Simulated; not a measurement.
Three rocksalt compounds, relaxed with r2SCAN in a PAW code. No spin polarisation and no zero-point or thermal motion.

```json
{"compound": "LaAs", "a (Å)": "6.204"}
{"compound": "YAs", "a (Å)": "5.826"}
{"compound": "ScBi", "a (Å)": "6.014"}
```

What is the misfit strain of a coherent LaAs film on ScBi?
ε∥ = (a_sub − a_film)/a_film = (6.014 − 6.204)/6.204 = -3.06 %: the film is in compression in the plane. At this size it stays coherent only while very thin.

By Vegard's law, which share x of YAs in (LaAs)₁₋ₓ(YAs)ₓ matches the substrate?
(1 − x) × 6.204 + x × 5.826 = 6.014 gives x = (6.014 − 6.204)/(5.826 − 6.204) = 0.503.

Run times: 12 timed runs behind this (inputs of 2 atoms) took 1.5 to 12 s of wall time each (median 5.1 s), on 2 threads of Arm Neoverse N1 (where recorded). Some hosts were shared with other jobs. The program was a development build.
